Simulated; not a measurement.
B started on a Si site next to a N vacancy in β-Si3N4, 41 atoms, charge −1 (first site at 0.232, 0.406, 0.417 in fractions of the cell)

All numbers come from an electronic-structure code (PAW, plane waves, no spin–orbit coupling) at the single k point (¼, ¼, ¼) without its symmetry partners. The atoms were relaxed with PBEsol in a fixed cell; other functionals are single points on those atoms unless said otherwise. The valence top and gap of the host come from its small cell on a dense mesh, with the band extrema sought between the mesh points, lined up by the mean potential, PBEsol gap 4.19 eV, HSE06 gap 5.76 eV. The charge correction uses an assumed dielectric constant of 8.

Cell: a = 7.625 Å, b = 7.625 Å, c = 8.731 Å, α = 90.00°, β = 90.00°, γ = 120.00°.

Nearest atoms after relaxation, from the placed atom (for vacancies from the middle of the vacant sites): N at 1.48 Å, N at 1.51 Å, N at 1.52 Å, Si at 2.81 Å, Si at 2.81 Å, Si at 2.86 Å, Si at 2.86 Å, Si at 2.90 Å.

Chemical potentials μ are those of reference phases of the elements at zero temperature by the same functional (the usual solids, diamond for C, grey Sn, and the molecules H2, N2, O2, F2, Cl2, Br2 and S8).

```tsv
functional	E(defect) − E(host) − Σ nμ + q·E_VBM (eV)	monopole (eV)	alignment (eV)	formation energy at E_F = VBM (eV)	moment (μB)	wall time, shared host
PBEsol	7.14	0.33	0.18	7.65	1.0	30 s on NVIDIA H100 (relaxation)
```

Problem. Estimate the formation energy and moment that HSE06 gives on these atoms.

Solution. 8.88 eV at E_F = VBM (8.35 eV before the monopole term 0.33 eV and the alignment 0.20 eV), moment 1.0 μB.

HSE06 one-electron levels near the gap (the ten most localised at most), from the host's valence top, not corrected for the charge's images:

```
level (eV)  spin  filling  atoms sharing it  element of the atom with most weight
     -0.17    up     1.00               9.2                                    Si
      0.28  down     1.00               7.3                                    Si
      3.63    up     1.00               6.0                                    Si
      5.36  down     0.00               9.7                                    Si
      5.45    up     0.00              10.9                                     B
      5.49  down     0.00              11.6                                     B
      5.84    up     0.00              21.1                                spread
      5.96    up     0.00              26.1                                spread
      5.97  down     0.00              27.6                                spread
```

All elements are taken at their own reference at once; growth conditions shift these energies, within the limits that competing phases set.

One k point and a cell of this size can leave errors of several tenths of an eV in such numbers.
